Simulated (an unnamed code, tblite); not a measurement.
SnF2: GFN1-xTB, run from Python

These are simulated results from tblite 0.8.0, not measurements. The cell was built from a prototype and was relaxed with r2SCAN in plane waves (unnamed code). It may be hypothetical. It is a single sheet, repeated along a and b, with vacuum along c. All runs are without spin polarisation.

In-plane lattice: a = 3.599 Å, b = 3.599 Å, γ = 120.0°; thickness between the outer nuclei 2.51 Å. Around Sn lie 6 F at 2.43 Å; around F lie 3 Sn at 2.43 Å and 1 F at 2.51 Å.

tblite solves periodic systems at the zone centre alone, so the script builds a cluster of 3×3×1 conventional cells (27 atoms), which folds in a coarse mesh of k points.

The script, run.py:

```python
import json
from ase import Atoms
from ase.build import make_supercell
from ase.units import Bohr, GPa, Hartree
from tblite.interface import Calculator

atoms = Atoms(['Sn', 'F', 'F'],
              cell=[[3.599127, -0.0, -0.0], [-1.799564, 3.116936, 0.0], [-0.0, 0.0, 28.518632]],
              scaled_positions=[[0.333333, 0.666667, 0.315583], [0.666667, 0.333333, 0.359652], [0.666667, 0.333333, 0.271514]],
              pbc=True)
cluster = make_supercell(atoms, [[3, 0, 0], [0, 3, 0], [0, 0, 1]])
calc = Calculator('GFN1-xTB', cluster.numbers, cluster.positions / Bohr, lattice=cluster.cell[:] / Bohr, periodic=cluster.pbc)
calc.set('temperature', 0.02 / Hartree)
calc.set('max-iter', 150)
res = calc.singlepoint()
levels = res.get('orbital-energies') * Hartree
nv = round(res.get('orbital-occupations').sum() / 2)
cells = len(cluster) // len(atoms)
out = {'energy_per_cell': res.get('energy') * Hartree / cells, 'homo': levels[nv - 1], 'lumo': levels[nv],
       'stress': (-res.get('virial') * Hartree / cluster.get_volume() / GPa).tolist(), 'charges': res.get('charges')[:len(atoms)].tolist(), 'electrons': 2 * nv / cells}
json.dump(out, open('results.json', 'w'))
for key, value in out.items():
    print(key, value)
```

Command: `python run.py`.

The log:

```
------------------------------------------------------------
  cycle        total energy    energy error   density error
------------------------------------------------------------
      1     -115.7214288225  -1.1567963E+02   7.9165968E-01
      2     -116.4539433278  -7.3251451E-01   3.2844725E-01
      3     -116.4857759310  -3.1832603E-02   9.0859180E-02
      4     -116.4889053726  -3.1294416E-03   9.4986546E-03
      5     -116.4890902210  -1.8484841E-04   8.8117165E-04
      6     -116.4890915566  -1.3356110E-06   8.8266770E-05
      7     -116.4890915613  -4.6665747E-09   1.3594965E-06
------------------------------------------------------------

energy_per_cell -352.2032931223523
homo -13.551428686922618
lumo -8.609126479208177
stress [[-2.7556780195380277, -1.4066074418202288e-05, -1.2991980670276907e-15], [-1.4066074418171392e-05, -2.755695359957606, 1.2375150496769685e-15], [-1.3070777723090443e-15, 1.2359475670840127e-15, -1.2226367373957572]]
charges [0.910519941943463, -0.45525991485509043, -0.4552599148550931]
electrons 18.0
```

The cycle table is in hartree for the whole cluster, and the lines after it are in eV (the energy for one cell). The printed stress is in GPa and positive in compression, and the pressure is its mean diagonal, here averaged over the vacuum too.

GFN1-xTB gives a gap of 4.94 eV. On the same cell, plane-wave PBE (unnamed code, 12×12×1 k points and the special points) gives a gap of 2.34 eV and r2SCAN a gap of 2.53 eV; on shared hosts these took about 26 and 65 core-seconds on the 3-atom cell. Spin-orbit coupling, left out in all these runs, can cut or reorder the gap by tenths of an eV, up to about 1 eV with Pb or Bi. xTB was fitted to molecules, so gaps, charges and pressures of solids can be far off, and the gap also depends on the size of the cluster.

xTB was fitted mostly to molecules, and a small cluster samples few k points, so gaps, pressures and kinks along a curve can be far from a solid's.

No spin-orbit coupling is included; it can move band edges with weight on the heavy atoms by tenths of an eV.
